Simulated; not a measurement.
Structure optimisation: gallium, A15

Computed with DFT, revPBE, plane waves (420 eV) with PAW, scalar-relativistic. The PAW files were generated under PBE, with cores re-solved for the functional.

k-point mesh 5×5×5, Fermi-Dirac smearing 0.1 eV, no spin polarisation. Cell and atoms relax.

Starting structure:

```yaml
crystal:
  lattice:
    - [5.3919379051, 0.0, 0.0]
    - [0.0, 5.3919379051, 0.0]
    - [0.0, 0.0, 5.3919379051]
  atoms:
    - { symbol: Ga, position: [0.0, 0.0, 0.0] }
    - { symbol: Ga, position: [0.5, 0.5, 0.5] }
    - { symbol: Ga, position: [0.25, 0.0, 0.5] }
    - { symbol: Ga, position: [0.75, 0.0, 0.5] }
    - { symbol: Ga, position: [0.5, 0.25, 0.0] }
    - { symbol: Ga, position: [0.5, 0.75, 0.0] }
    - { symbol: Ga, position: [0.0, 0.5, 0.25] }
    - { symbol: Ga, position: [0.0, 0.5, 0.75] }
hamiltonian:
  xc: revpbe
  pseudopotentials:
    kind: paw
    paw:
      Ga: "pseudopotentials/Ga.paw"
basis:
  ecutwfc: 420
  fft_grid_basis: typed
kpoints:
  mp_grid: { grid: [5, 5, 5], shift: [0, 0, 0] }
magnetization:
  spin_polarized: false
scf:
  occupations: { method: fermi_dirac, width: 0.1 }
relax:
  max_steps: 60
  f_tol: 0.01
  cell: {}
```

Q: What cell does the relaxation end in?

A: Pm-3n with a = 5.431 Å; 20.02 Å³ per atom against 19.59 at the start (2.2 %).

Q: How much energy does the relaxation gain?

A: 1.2 meV per atom.

The revPBE relaxation behind this (8 atoms in its input) took 5.5 s of wall time on 4 threads of Arm Neoverse V2, with a peak memory of 0.58 GiB. The command was `dft run input.yaml --threads 4 --pin off --max-ram 8192MiB --backend cpu --events-out ev --progress --plain --runs-dir out`. The host was shared, and the program was a development build.
